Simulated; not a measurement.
MgSe in the wurtzite structure, relaxed with r2SCAN in a PAW code. It is hexagonal, P6_3mc (No. 186); conventional cell a = 4.223 Å, c = 6.812 Å, 26.30 Å³ an atom. Around Mg lie 4 Se at 2.57–2.58 Å; around Se lie 4 Mg at 2.57–2.58 Å.

The axes x, y and z are those of this cell:
```
Mg Se
1.0
     4.22281    0.00000    0.00000
    -2.11140    3.65706    0.00000
     0.00000    0.00000    6.81216
Mg Se
2 2
Cartesian
  0.0000 2.4380 -0.0130
  2.1114 1.2190 3.3931
  0.0000 2.4380 2.5676
  2.1114 1.2190 5.9737
```

Unstrained: With PBE the gap is 2.660 eV and direct, at Γ. r2SCAN gives a direct gap of 3.352 eV at Γ. HSE06 gives a direct gap of 3.635 eV at Γ. Meshes: PBE 12×12×4, r2SCAN 12×12×4, HSE06 6×6×4. Strains are changes of length per length. After each strain the atoms were relaxed again with r2SCAN within the symmetry that the strain leaves, so tilts or polar shifts that break it weren't tested; points keep the names that they have in the unstrained zone. Note: simulated data, non-magnetic, for a generated structure that need not be the stable one.

Task: For epitaxial -3.06 % in the xy plane, how far does the free direction move, and what happens to the gap?

Result: The normal strain at zero normal stress is +2.66 %, 0.87 of the in-plane strain with the sign turned. PBE: the gap goes from 2.660 to 2.696 eV (+0.036 eV). r2SCAN: the gap goes from 3.352 to 3.390 eV (+0.038 eV). HSE06: the gap goes from 3.635 to 3.677 eV (+0.042 eV).

Task: Estimate what uniaxial -5.3 % along z, other directions held does to the gap.

Result: PBE: the gap goes from 2.660 to 2.656 eV (-0.004 eV). r2SCAN: the gap goes from 3.352 to 3.357 eV (+0.005 eV). HSE06: the gap goes from 3.635 to 3.637 eV (+0.002 eV). The r2SCAN energy rises by 17.4 meV an atom.

Spin-orbit coupling is left out.

The meshes of the hybrids are coarse, so their gaps aren't converged to the digits shown.

Wall-clock times with 4 atoms in the input: PBE single point (3 runs), 2.2 to 4.3 s each; r2SCAN single point (3 runs), 4.3 to 11 s each; HSE06 single point (3 runs), 41 to 66 s each. They ran on 4 threads of Arm Neoverse V2 (where recorded). Launch command of the longest: `dft run input.yaml --threads 4 --pin off --max-ram 4608MiB --backend cpu --events-out ev --progress --plain --runs-dir out`. This isn't a like-for-like benchmark. Some hosts were shared, and the program was a development build.
